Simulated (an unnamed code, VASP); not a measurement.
Two plane-wave programs on Cu

```
Cu
1.0
    -1.44349    1.44349    1.44349
     1.44349   -1.44349    1.44349
     1.44349    1.44349   -1.44349
Cu
1
Cartesian
  0.0000 0.0000 0.0000
```

Alike in both runs: task relaxation of cell and atoms; functional PBE; k mesh 26 × 26 × 26; occupations gaussian, width 0.1 eV; no spin polarisation.

|  | VASP | unnamed code |
| --- | --- | --- |
| version | VASP 6.6.1 | unnamed code |
| potentials or method | VASP PAW PBE potentials, release 64 (Cu) | scalar-relativistic, plane waves, PAW |
| plane-wave cutoff (eV) | 600 | 420 |
| valence electrons in the cell | 11 | 19 |

```csv
,VASP,unnamed code,unnamed code less VASP
"gap on the k mesh at the Fermi level, each at its own relaxed structure (eV)",none,none,-
relaxed volume (Å³/atom),12.07,12.00,-0.066
relaxed cell length with the largest relative difference (Å),2.503,2.498,-0.0045
```

A gap of «none» marks a metal or a gap that the smearing closes. The two sets of potentials don't hold the same shells in valence.
